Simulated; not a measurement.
## Cr, omega (AlB2-type): geometry optimisation

These are results of DFT, RPBE, plane waves (420 eV) with PAW, scalar-relativistic, not measurements. The PAW files were generated under PBE, with cores re-solved for the functional.

k-point mesh 9×9×13, Fermi-Dirac smearing 0.05 eV, starting moments 1.50 ×3 μB. Cell and atoms relax.

Starting structure:

```yaml
crystal:
  lattice:
    - [4.0770582338, 0.0, 0.0]
    - [-2.0385291169, 3.5308360031, 0.0]
    - [0.0, 0.0, 2.4992366973]
  atoms:
    - { symbol: Cr, position: [0.0, 0.0, 0.0], spin: 1.5 }
    - { symbol: Cr, position: [0.3333333333, 0.6666666667, 0.5], spin: 1.5 }
    - { symbol: Cr, position: [0.6666666667, 0.3333333333, 0.5], spin: 1.5 }
hamiltonian:
  xc: rpbe
  pseudopotentials:
    kind: paw
    paw:
      Cr: "pseudopotentials/Cr.paw"
basis:
  ecutwfc: 420
  fft_grid_basis: typed
kpoints:
  mp_grid: { grid: [9, 9, 13], shift: [0, 0, 0] }
magnetization:
  spin_polarized: true
scf:
  occupations: { method: fermi_dirac, width: 0.05 }
relax:
  max_steps: 60
  f_tol: 0.01
  cell: {}
```

Problem. What cell does the relaxation end in?

Solution. P6/mmm with a = 4.262 Å, c = 2.305 Å (c/a = 0.541); 12.09 Å³ per atom against 11.99 at the start (0.8 %).

Problem. How much energy does the relaxation gain?

Solution. 115.3 meV per atom.

Path of the relaxation (the plane waves are chosen anew near the end, which can shift the energy a little):

```
step  E − E(final) (meV/atom)  V (Å³/atom)  P (GPa)  max force (eV/Å)
   0                   115.26       11.993     3.97             0.000
   1                    49.43       12.121    -0.15             0.000
   2                     2.10       11.937     2.76             0.000
   3                     0.46       12.085    -0.07             0.000
   4                     0.37       12.078     0.08             0.000
   5                     0.37       12.083     0.00             0.000
   6                     0.01       12.083     0.16             0.000
   7                     0.01       12.092     0.01             0.000
   8                     0.00       12.092     0.01             0.000
```

Problem. Which magnetic state does it end in?

Solution. non-magnetic.

The RPBE relaxation behind this (3 atoms in its input) took 72 s of wall time on 2 threads of Arm Neoverse V1. The host was shared, and the program was a development build.
